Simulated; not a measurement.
A crystal relaxed with r2SCAN in a plane-wave code has space group I-42m (No. 121) and a = 5.844 Å, c = 11.518 Å.

```json
{"atom": "N", "site": "2a", "x": "0.0000", "y": "0.0000", "z": "0.0000"}
{"atom": "Xx", "site": "8i", "x": "0.2837", "y": "0.2837", "z": "0.3873"}
{"atom": "As", "site": "4d", "x": "0.5000", "y": "0.0000", "z": "0.2500"}
{"atom": "As", "site": "2b", "x": "0.5000", "y": "0.5000", "z": "0.0000"}
```

The r2SCAN gap is indirect, 0.02 eV (S₀–Γ (0.90 of the way from S₀) to Γ), below the direct gap of 0.08 eV at Γ. (With 0.02 eV of smearing so small a gap leaves both edges partly filled, and it could close between the points sampled.) With HSE06 the valence top lies at S₀–Γ (0.90 of the way from S₀) and the conduction bottom at Γ, 0.02 eV higher; the smallest vertical gap, at Γ, is 0.09 eV. (This is within a few times the smearing of 0.02 eV, so the filling near the edges can be smeared.) Meshes: r2SCAN 6×6×6, HSE06 4×4×4.

Question: Which element is Xx?
A. Tl
B. Al
C. Ga
D. In

Answer: D. Xx is In: an ordered 8-atom cell of In4As3N on the zincblende lattice (I-42m). Around N lie 4 In at 2.21 Å; around In lie 1 N at 2.21 Å and 3 As at 2.62–2.68 Å; around As lie 4 In at 2.62 Å; around As lie 4 In at 2.68 Å.

The cell comes from a prototype generator: it can be a known phase or a hypothetical one. Spin polarisation is off.

Spin-orbit coupling is left out, which matters wherever the heavy atoms make up the band edges.

Where an edge lies off the special points, it is a point of the mesh or the k point where a search put PBE's edge or least direct gap, reused for the other functionals, whose own edges may lie a little apart.

Wall-clock times with 8 atoms in the input: PBE band structure, 21 s; r2SCAN single point, 22 s; r2SCAN relaxation, 75 s; PBE relaxation, 76 s; HSE06 single point, 4.6 min. They ran on 4 threads of Arm Neoverse V2. Launch command: `dft run input.yaml --threads 4 --pin off --max-ram 6451MiB --backend cpu --events-out ev --progress --plain --runs-dir out`. This isn't a like-for-like benchmark. The hosts were shared with other jobs. The program was a development build.
